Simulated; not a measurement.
The calculation used DFT PBE, scalar-relativistic, plane waves, PAW. All cells share a 420 eV cutoff and Γ-centred k meshes spaced about 0.3 Å⁻¹ or finer (0.25 for metals, 2π included). Collinear spin where magnetic atoms keep a moment.

Temperature and zero-point effects are left out.

Two forms of Ti2PdS2 were relaxed alike.

A. (no moments)

Space group P4/mmm (No. 123). a = 3.204 Å, b = 3.204 Å, c = 9.349 Å, α = 90.00°, β = 90.00°, γ = 90.00°
```
atom  site  symmetry       x       y       z
  Ti    2g       4mm  0.0000  0.0000  0.8171
  Pd    1c     4/mmm  0.5000  0.5000  0.0000
   S    2h       4mm  0.5000  0.5000  0.7136
```

B. (no moments)

Space group I4/mmm (No. 139). a = 3.282 Å, b = 3.282 Å, c = 14.349 Å, α = 90.00°, β = 90.00°, γ = 90.00°
```tsv
atom	site	symmetry	x	y	z
Ti	4e	4mm	0.5000	0.5000	0.1199
Pd	2a	4/mmm	0.0000	0.0000	0.0000
S	4e	4mm	0.0000	0.0000	0.1764
```

Problem. Which form is favoured at zero pressure, and by what margin per atom?

Solution. B is lower, by 31 meV/atom. A has space group P4/mmm (No. 123), 19.2 Å³/atom and no gap on its mesh; B has space group I4/mmm (No. 139), 15.5 Å³/atom and no gap. Counting S atoms around Pd and Ti (those within 1.25 times the shortest such distance or 1.15 times the sum of covalent radii; a plus sign parts nearer from farther groups), A has Ti 4, Pd 2 and B has Ti 4+1, Pd 2. Both come from trial cells of a structure search.

No dispersion correction is applied, so the spacing and binding between layers, chains or molecules are poorly described (P4/mmm), and this can change margins and order among such cells. Trial moments fell under 0.15 μB along the way in P4/mmm and I4/mmm; another start might hold them. With atoms moved at random, A ended within 5 meV/atom of its own energy, in a cell of lower symmetry. Other cells relaxed within their symmetry can be saddle points.

Wall time of the runs, where recorded: PBE cell relaxation (4 runs, 5 atoms), 1.8 to 3 min each on one thread; PBE phonon run, 7 min on 3 threads. They ran on Intel Xeon Platinum 8488C (Sapphire Rapids). Launch command of the longest: `dft run input.yaml --threads 3 --pin off --max-ram 7680MiB --backend cpu --events-out ev --progress --plain --runs-dir out`. This isn't a like-for-like benchmark. The hosts were shared with other jobs. The program was a development build.
